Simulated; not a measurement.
Input and command of a calculation (plane waves; scalar-relativistic PAW potentials unless the input names others):

```yaml
crystal:
  lattice:
    - [3.8802470957, 0.0, 0.0]
    - [-1.9401235478, 3.3603925579, 0.0]
    - [0.0, 0.0, 20.3580293478]
  atoms:
    - { symbol: Ag, position: [0.0, 0.0, 0.0] }
    - { symbol: Cl, position: [0.6666666667, 0.3333333333, 0.0859096979] }
    - { symbol: Ag, position: [0.3333333333, 0.6666666667, 0.167784759] }
    - { symbol: Cl, position: [0.0, 0.0, 0.25] }
    - { symbol: Ag, position: [0.6666666667, 0.3333333333, 0.332215241] }
    - { symbol: Cl, position: [0.3333333333, 0.6666666667, 0.4140903021] }
    - { symbol: Ag, position: [0.0, 0.0, 0.5] }
    - { symbol: Cl, position: [0.3333333333, 0.6666666667, 0.5859096979] }
    - { symbol: Ag, position: [0.6666666667, 0.3333333333, 0.667784759] }
    - { symbol: Cl, position: [0.0, 0.0, 0.75] }
    - { symbol: Ag, position: [0.3333333333, 0.6666666667, 0.832215241] }
    - { symbol: Cl, position: [0.6666666667, 0.3333333333, 0.9140903021] }
basis:
  ecutwfc: "50 eV"
kpoints:
  mp_grid: { grid: [9, 9, 2] }
hamiltonian:
  xc: pbe
scf:
  occupations: { method: gaussian, width: 0.02 }
  max_iter: 50
output:
  forces: true
  eigenvalues: true
  stress: true
```

```bash
dft run input.yaml --threads 1 --pin off --max-ram 2560MiB --backend cpu --events-out ev --progress --plain --runs-dir out
```

Abridged log:
```
Pseudopotentials: kind: paw
Pseudopotential: Ag, paw, valence charge 19, recommended cutoff 420 eV (normal)
Pseudopotential: Cl, paw, valence charge 7, recommended cutoff 420 eV (normal)
Functional definition: PBE
Crystal: 12 atoms, lattice volume = 265.451 Å³
Basis set: ecut = 50 eV, 215 PW (Γ), exchange–correlation on 18×18×96 points (8 copies of the dense FFT grid, shifted against one another)
Bands: 94, of which v1, the nominal top of the filled ones, is band 78 counted from 1 (77 counted from 0)
Symmetry: 24 space group operations
Space group: P63/mmc (ITA 194), of the structure as read, at distance tolerance 6.4e-5 Å
k-points: 24 of 162
Initial density: superposition of atomic densities (neutral atoms: chi_scale 0, normalization atom), corrected by the library's trained network
Initial wavefunctions: pseudopotential atomic-orbital guess
Functional: x = pbe(κ = 0.804, μ = 0.21951497), c = pbe(β = 0.06672455)
SCF iter   1: F=—  HF=-49482.842037 eV  |F-HF|=—  |Δ(HF+E_count)|=         —  Δρ=1.38e0  dr2=5.46e3  ethr=1.77e-3  ⟨swp⟩=1.0  Hψ=5104  notcnv=0
SCF iter   2: F=—  HF=-45376.865815 eV  |F-HF|=—  |Δ(HF+E_count)|=    4.11e3  Δρ=1.75e-1  dr2=1.44e2  ethr=1.77e-3  ⟨swp⟩=4.2  Hψ=10029  notcnv=0  defer=211
SCF iter   3: F=—  HF=-45295.350978 eV  |F-HF|=—  |Δ(HF+E_count)|=    8.15e1  Δρ=3.18e-2  dr2=7.13e0  ethr=1.77e-3  ⟨swp⟩=3.2  Hψ=5628  notcnv=0  defer=181
automatic band count: iteration 3 solves 92 bands in place of 94: the levels show a gap, and the empty bands left out lie too high to hold charge; the band table lists the bands solved (type scf.n_extra_bands for more)
SCF iter   4: F=—  HF=-45292.998955 eV  |F-HF|=—  |Δ(HF+E_count)|=    2.35e0  Δρ=9.39e-3  dr2=6.82e-1  ethr=1.77e-3  ⟨swp⟩=2.2  Hψ=3801  notcnv=0  defer=136
automatic band count: iteration 4 solves 90 bands in place of 92: the levels show a gap, and the empty bands left out lie too high to hold charge; the band table lists the bands solved (type scf.n_extra_bands for more)
SCF iter   5: F=—  HF=-45292.789801 eV  |F-HF|=—  |Δ(HF+E_count)|=   2.09e-1  Δρ=2.80e-3  dr2=5.92e-2  ethr=4.37e-4  ⟨swp⟩=2.2  Hψ=3383  notcnv=0  defer=136
SCF iter   6: F=—  HF=-45292.778519 eV  |F-HF|=—  |Δ(HF+E_count)|=   1.13e-2  Δρ=5.39e-4  dr2=2.89e-3  ethr=3.79e-5  ⟨swp⟩=1.0  Hψ=5104  notcnv=0
automatic band count: iteration 6 solves 94 bands in place of 90: the levels no longer show a gap clear of their residuals, so the SCF keeps every band
SCF iter   7: F=—  HF=-45292.778100 eV  |F-HF|=—  |Δ(HF+E_count)|=   4.19e-4  Δρ=1.32e-4  dr2=1.46e-4  ethr=1.85e-6  ⟨swp⟩=1.0  Hψ=2616  notcnv=0
SCF iter   8: F=—  HF=-45292.778083 eV  |F-HF|=—  |Δ(HF+E_count)|=   1.66e-5  Δρ=3.02e-5  dr2=9.91e-6  ethr=9.38e-8  ⟨swp⟩=1.6  Hψ=2090  notcnv=0
SCF iter   9: F=—  HF=-45291.587598 eV  |F-HF|=—  |Δ(HF+E_count)|=    1.19e0  Δρ=1.37e-4  dr2=7.99e-5  ethr=6.35e-9  ⟨swp⟩=3.0  Hψ=5174  notcnv=0
SCF iter  10: F=—  HF=-45291.587595 eV  |F-HF|=—  |Δ(HF+E_count)|=   3.40e-6  Δρ=1.28e-4  dr2=7.04e-5  ethr=6.35e-9  ⟨swp⟩=1.0  Hψ=2017  notcnv=0
SCF iter  11: F=—  HF=-45291.587578 eV  |F-HF|=—  |Δ(HF+E_count)|=   1.69e-5  Δρ=7.42e-5  dr2=2.39e-5  ethr=6.35e-9  ⟨swp⟩=2.0  Hψ=3308  notcnv=0
SCF iter  12: F=—  HF=-45291.587569 eV  |F-HF|=—  |Δ(HF+E_count)|=   8.83e-6  Δρ=9.05e-6  dr2=4.14e-7  ethr=6.35e-9  ⟨swp⟩=2.0  Hψ=3308  notcnv=0
SCF iter  13: F=-45291.587569 eV  HF=-45291.587569 eV  |F-HF|=1.31e-8  |Δ(HF+E_count)|=   1.45e-7  Δρ=1.92e-6  dr2=1.91e-8  ethr=6.41e-11  ⟨swp⟩=6.2  Hψ=6722  notcnv=0
SCF 1 converged in 13 iterations: F = -45291.587569 eV  dr2 = 1.91e-8
SCF converged after 13 iterations
Free energy (F): -45291.587569 eV
Harris-Foulkes:  -45291.587569 eV  (|F-HF|=1.31e-8)
Internal energy: -45291.585399 eV  (E = F + TS)
E sigma→0 (E₀):  -45291.586484 eV
Entropy (-TS):   -0.002170 eV (-0.181 meV/atom)
Fermi energy:    18.032774 eV
--- Forces (eV/Å), atoms counted from 1 ---
  atom   1  Ag     0.00000000     0.00000000     0.00000000
  atom   2  Cl     0.00000000     0.00000000     1.16585105
  atom   3  Ag     0.00000000     0.00000000     1.40542706
  atom   4  Cl     0.00000000     0.00000000     0.00000000
  atom   5  Ag     0.00000000     0.00000000    -1.40542706
  atom   6  Cl     0.00000000     0.00000000    -1.16585105
  atom   7  Ag     0.00000000     0.00000000     0.00000000
  atom   8  Cl     0.00000000     0.00000000     1.16585105
  atom   9  Ag     0.00000000     0.00000000     1.40542706
  atom  10  Cl     0.00000000     0.00000000     0.00000000
  atom  11  Ag     0.00000000     0.00000000    -1.40542706
  atom  12  Cl     0.00000000     0.00000000    -1.16585105
--- Stress (GPa, compression-positive) ---
     -242.756551       0.000000       0.000000
        0.000000    -242.756551       0.000000
        0.000000       0.000000    -231.786399
  P = ⅓ Tr σ = -239.0998 GPa (-2390.998 kbar)
```

**Question.** What is wrong with this input?

**Answer.** The fault is a cutoff far too low (basis.ecutwfc: 420 → "50 eV", the first being the value of the sound run). Setting it back cures it. The log, from which this was withheld above, says: «Warning: basis.ecutwfc = 50 eV is below the records' recommended 420 eV, and the density's cutoff is lower with it unless basis.ecutrho_ratio is high enough to keep the records' density cutoff: compare with a run at a higher cutoff» The run converged all the same, with an energy at zero smearing 561.1 eV/atom above the reference's, pressure -239.10 GPa, largest force 1.405 eV/Å, no gap on the mesh, so convergence alone doesn't show that an input is right. A reference run on usual settings, whose relaxation ended at this geometry, converged, and the end of its own relaxation has pressure -0.03 GPa, largest force 0.002 eV/Å, gap on the mesh 0.88 eV.

It took 4.8 s on 1 thread of Arm Neoverse V1, with other jobs on the host, peak memory 0.3 GiB.